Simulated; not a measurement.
Structure search for Hf2MgO2

Theory: DFT PBE, scalar-relativistic, plane waves, PAW. Settings: cutoff 420 eV, Γ-centred meshes spaced at most about 0.3 Å⁻¹, and about 0.25 Å⁻¹ or finer for metals (2π included), Gaussian smearing. No spin polarisation.

The zero of energy is the elements' standard structures at the same level (O₂ as a molecule); no fitted shifts are applied.

All energies are static (0 K, no zero-point motion). Larger cells and other orderings weren't all tried, so the list isn't exhaustive. Spin–orbit coupling, which can matter for Hf, is left out.

Invented guesses were relaxed alike, and ends that match in structure were merged. ΔE counts from the first row. Coordination counts O atoms around Hf and Mg (those within 1.25 times the shortest such distance or 1.15 times the sum of covalent radii; a plus sign parts nearer from farther groups; the shortest distance is added where it is long for a bond; a slash parts the counts of unlike sites). The ends were matched against large subsets of the Crystallography Open Database and the Materials Project, so a missing match doesn't prove that a structure is unreported.

| # | reached from | type and space group | atoms | Å³/atom | coordination | ΔE (meV/atom) | gap on mesh (eV) | in databases |
| --- | --- | --- | --- | --- | --- | --- | --- | --- |
| 1 | K2NiO2 type (I4/mmm) | I4/mmm (No. 139) | 5 | 14.9 | Hf 4, Mg 2 | 0 | 0.00 | no match |
| 2 | YAl2Si2 type (P-3m1) | P-3m1 (No. 164) | 5 | 16.6 | Hf 3+1, Mg 6 from 3.8 Å | 51 | 0.00 | no match |
| 3 | EuCu2Sb2 type (P4/nmm) | P4/nmm (No. 129) | 10 | 15.0 | Hf 4/5, Mg 4+4 from 2.9 Å | 577 | 0.00 | no match |
| 4 | random cell | I4/mmm (No. 139) | 5 | 16.0 | Hf 4+4, Mg 2 | 1993 | 0.00 | no match |
| 5 | random cell | P6/mmm (No. 191) | 5 | 20.0 | Hf 6 from 3.9 Å, Mg 6 | 2252 | 0.00 | no match |

The lowest: Space group I4/mmm (No. 139), tetragonal, a = 3.022 Å, c = 16.268 Å. Around Mg lie 2 O at 2.12 Å; around Hf lie 4 O at 2.25 Å and 4 Hf at 3.02 Å; around O lie 1 Mg at 2.12 Å and 4 Hf at 2.25 Å. Its energy over the elements is −1.82 eV/atom. Whether it is stable depends on the other phases of the system, which aren't compared here. An observed structure of this formula, if there is one, may be missing.

```cif
data_structure
_symmetry_space_group_name_H-M 'I4/mmm'
_symmetry_Int_Tables_number 139
_cell_length_a 3.0222
_cell_length_b 3.0222
_cell_length_c 16.2681
_cell_angle_alpha 90.000
_cell_angle_beta 90.000
_cell_angle_gamma 90.000
_cell_volume 148.59
loop_
_atom_site_label
_atom_site_type_symbol
_atom_site_symmetry_multiplicity
_atom_site_Wyckoff_symbol
_atom_site_fract_x
_atom_site_fract_y
_atom_site_fract_z
_atom_site_occupancy
Mg1 Mg 2 a 0.00000 0.00000 0.00000 1
Hf1 Hf 4 e 0.50000 0.50000 0.17366 1
O1 O 4 e 0.50000 0.50000 0.36962 1
```

The second: Space group P-3m1 (No. 164), trigonal, a = 3.428 Å, c = 8.177 Å. Mg is surrounded by 6 Hf at 3.22 Å and 6 Mg at 3.43 Å; around Hf lie 3 O at 2.12 Å, 1 O at 2.35 Å and 3 Mg at 3.22 Å; around O lie 3 Hf at 2.12 Å, 1 Hf at 2.35 Å and 3 O at 2.54 Å. Counting O atoms around Hf and Mg, the first has Hf 4, Mg 2 and the second has Hf 3+1, Mg 6 from 3.8 Å. Cells relaxed within their symmetry can be saddle points. Some candidate types were left out of the draw beforehand, so a known form may be missing.
